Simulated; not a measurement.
Method: DFT PBE, scalar-relativistic, plane waves, PAW. All cells share a 420 eV cutoff and Γ-centred k meshes spaced at most about 0.3 Å⁻¹ (about 0.25 or finer for metals, 2π included). No spin polarisation.

These are static total energies at zero pressure.

**Question.** Which of these relaxed structures of Zn₃CdTe₄ is the lowest in energy?
A.

```
CELL_PARAMETERS angstrom
4.15166 -5.87001 0.00000
4.15166 5.87001 0.00000
0.00000 0.00000 4.14001
ATOMIC_POSITIONS crystal
Zn 0.00000 0.50000 0.00000
Zn 0.50000 0.50000 0.50000
Zn 0.50000 0.00000 0.00000
Cd 0.00000 0.00000 0.50000
Te 0.73863 0.73863 0.00000
Te 0.74371 0.25629 0.50000
Te 0.25629 0.74371 0.50000
Te 0.26137 0.26137 0.00000
```

B.

```
CELL_PARAMETERS angstrom
6.28757 0.00000 0.00000
0.00000 6.28757 0.00000
0.00000 0.00000 6.28757
ATOMIC_POSITIONS crystal
Zn 0.50000 0.00000 0.00000
Zn 0.00000 0.00000 0.50000
Zn 0.00000 0.50000 0.00000
Cd 0.50000 0.50000 0.50000
Te 0.75934 0.24066 0.75934
Te 0.75934 0.75934 0.24066
Te 0.24066 0.24066 0.24066
Te 0.24066 0.75934 0.75934
```

**Answer.** B. The other, A, lies 270 meV/atom higher. Forms: B P-43m; A Cmmm. Counting Te atoms around Cd and Zn (those within 1.25 times the shortest such distance or 1.15 times the sum of covalent radii): B has Zn 4, Cd 4; A has Zn 6, Cd 6. Both come from invented guesses.

Spin–orbit coupling, which can matter for Te, is left out. Cells relaxed within their symmetry can be saddle points. Some candidate types were left out of the draw beforehand, so a known form may be missing.
